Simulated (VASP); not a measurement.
# TlCl: screened Coulomb integrals of an active space by constrained RPA, by bond length

TlCl, molecule in box, 2 atoms in the cell. PBE, constrained RPA for the effective Coulomb interaction; PAW potentials Cl_GW, Tl_d_GW (PBE set).

| Bond length | Empty bands asked for | Screened Coulomb integral, mean over all pairs of target states (eV) | Bare Coulomb integral, mean over all pairs (eV) | Time (s) |
|---|---|---|---|---|
| 2.236 Å, 0.90 times the bond of the free molecule (measured, or relaxed with PBE0-D4) | 197 | 6.25 | 7.32 | 24 |
| 2.361 Å, 0.95 times the bond of the free molecule (measured, or relaxed with PBE0-D4) | 199 | 6.20 | 7.26 | 25 |
| 2.485 Å, 1.00 times the bond of the free molecule (measured, or relaxed with PBE0-D4) | 201 | 6.14 | 7.20 | 25 |

Limits: bands 12 and 13 have equal energies, and equal levels are mixed arbitrarily, so single integrals with them aren't fixed.

## Input of the first row

INCAR.step1:
```
SYSTEM = TlCl
ENCUT = 350
PREC = Accurate
ISMEAR = -1
SIGMA = 0.02
LASPH = .TRUE.
EDIFF = 1E-7
GGA = PE
ALGO = Normal
NELM = 150
LWAVE = .TRUE.
LCHARG = .FALSE.
```

INCAR.step2, as INCAR.step1 but for:
```
- NELM = 150
+ NELM = 40
+ NELMIN = 12
+ NBANDS = 208
+ LOPTICS = .TRUE.
```

INCAR.step3:
```
SYSTEM = TlCl
ENCUT = 350
PREC = Accurate
ISMEAR = -1
SIGMA = 0.02
LASPH = .TRUE.
GGA = PE
ALGO = CRPA
NBANDS = 208
ENCUTGW = 80
PRECFOCK = Fast
LOCALIZED_BASIS = BLOCH
LWAVE = .FALSE.
LCHARG = .FALSE.
NCRPA_BANDS = 11 12 13
NTARGET_STATES = 11 12 13
```

KPOINTS:
```
k-points
0
Gamma
  1 1 1
```

POSCAR:
```
TlCl
1.0
    8.0000000000      0.0000000000      0.0000000000
    0.0000000000      8.0000000000      0.0000000000
    0.0000000000      0.0000000000     10.2400000000
Cl Tl
1 1
Direct
    0.5000000000      0.5000000000      0.3908035500
    0.5000000000      0.5000000000      0.6091964500
```

Commands (each step's output is kept before the next begins):
```
cat potpaw_PBE.64/Cl_GW/POTCAR potpaw_PBE.64/Tl_d_GW/POTCAR > POTCAR
cp INCAR.step1 INCAR
mpirun -np 4 vasp_std > vasp.out
cp INCAR.step2 INCAR
mpirun -np 4 vasp_std > vasp.out
cp INCAR.step3 INCAR
mpirun -np 4 vasp_std > vasp.out
```

VASP 6.6.1 took 24 s on 4 cores (AMD EPYC 9R45 (Zen 5)), a shared host.
